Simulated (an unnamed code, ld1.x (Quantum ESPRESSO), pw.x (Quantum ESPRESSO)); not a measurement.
## germanium: does the PAW potential hold in the solid?

ld1.x (Quantum ESPRESSO) 7.5 input, shortened:

```
&input
   title='Ge', zed=32., rel=1, dft='PBESOL', iswitch=3,
   config='[Ar] 3d10 4s1.5 4p2.5 4d-2'
 /
 &inputp
   pseudotype=3, lpaw=.true., tm=.true., lloc=-1, rcloc=1.75,
   nlcc=.true., new_core_ps=.true., rcore=1.65,
   which_augfun='PSQ', rmatch_augfun_nc=.true.
 /
5
4S  1  0   1.50   0.00  1.45  1.75  0.0
4S  1  0   0.00   2.00  1.45  1.75  0.0
4P  2  1   2.50   0.00  1.55  1.90  0.0
4P  2  1   0.00   1.45  1.55  1.90  0.0
4D  3  2  -2.00   0.10  1.50  1.95  0.0
 &test
   configts(1)='4s1.5 4p2.5'
 /
```

Atomic tests: cutoffs needed: 8 Ry and 15 Ry (the cutoffs (Ry, on a coarse ladder) from which the occupation-weighted sum of valence levels, in a spherical-Bessel basis at the reference potential, stays within 10 and 1 mRy of its value at 400 Ry); ghost test: no extra level below or beside the all-electron valence levels (s, p, d, f tested) (spherical-Bessel basis up to 400 Ry, 20 bohr box); largest excitation error: -284 meV (all-electron minus pseudo) for 4s1 4p0, out of 7 test configurations.

Crystal test: diamond Ge in pw.x 7.5, no spin, 8³ k-points, Fermi–Dirac smearing 0.01 Ry, cutoffs 40/320 Ry. The lattice is a test structure that the element need not adopt, and mesh and smearing are coarse.

pw.x input:

```
&control
  calculation='scf', prefix='x', pseudo_dir='./', outdir='./tmp', tstress=.true., disk_io='none'
/
&system
  ibrav=0, nat=2, ntyp=1, ecutwfc=40, ecutrho=320, nbnd=11,
  occupations='smearing', smearing='fd', degauss=0.01
/
&electrons
  conv_thr=1e-09, mixing_beta=0.4, electron_maxstep=70
/
ATOMIC_SPECIES
Ge 1.0 Ge.UPF
CELL_PARAMETERS angstrom
  0.00000000 2.83858158 2.83858158
  2.83858158 0.00000000 2.83858158
  2.83858158 2.83858158 0.00000000
ATOMIC_POSITIONS crystal
Ge 0.0000 0.0000 0.0000
Ge 0.2500 0.2500 0.2500
K_POINTS automatic
8 8 8 0 0 0
```

```bash
pw.x < Ge.scf.in > Ge.scf.out
```

How does the run end?

It converges; the pressure is 0.31 GPa against 0.03 GPa from all-electron LAPW.  The log shows:

```
     number of Kohn-Sham states=           11
     kinetic-energy cutoff     =      40.0000  Ry
     charge density cutoff     =     320.0000  Ry
     scf convergence threshold =      1.0E-09
     Exchange-correlation= SLA  PW   PSX  PSC
     number of k points=    29  Fermi-Dirac smearing, width (Ry)=  0.0100
     iteration #  1     ecut=    40.00 Ry     beta= 0.40
     total energy              =    -322.07672353 Ry
     estimated scf accuracy    <       0.05113090 Ry
     iteration #  2     ecut=    40.00 Ry     beta= 0.40
     total energy              =    -322.07336774 Ry
     estimated scf accuracy    <       0.01253985 Ry
     iteration #  3     ecut=    40.00 Ry     beta= 0.40
     total energy              =    -322.07431014 Ry
     estimated scf accuracy    <       0.00014498 Ry
     iteration #  4     ecut=    40.00 Ry     beta= 0.40
     total energy              =    -322.07432351 Ry
     estimated scf accuracy    <       0.00000130 Ry
     iteration #  5     ecut=    40.00 Ry     beta= 0.40
     total energy              =    -322.07432378 Ry
     estimated scf accuracy    <       0.00000016 Ry
     iteration #  6     ecut=    40.00 Ry     beta= 0.40
     total energy              =    -322.07432379 Ry
     estimated scf accuracy    <          2.4E-09 Ry
     iteration #  7     ecut=    40.00 Ry     beta= 0.40
     the Fermi energy is     5.5970 ev
!    total energy              =    -322.07432379 Ry
     estimated scf accuracy    <          3.3E-10 Ry
     smearing contrib. (-TS)   =      -0.00072293 Ry
     The total energy is F=E-TS. E is the sum of the following terms:
     one-electron contribution =       5.51434895 Ry
     hartree contribution      =       1.15154510 Ry
     xc contribution           =     -17.77777917 Ry
     ewald contribution        =     -16.06757845 Ry
     one-center paw contrib.   =    -294.89413729 Ry
     convergence has been achieved in   7 iterations
          total   stress  (Ry/bohr**3)                   (kbar)     P=        3.06
     Message from routine punch:
     Nothing written, as per user request (disk_io='none')
```

Cost: one of the runs behind this took 1.4 s on one thread of Arm Neoverse V2. The machine was shared with other jobs.
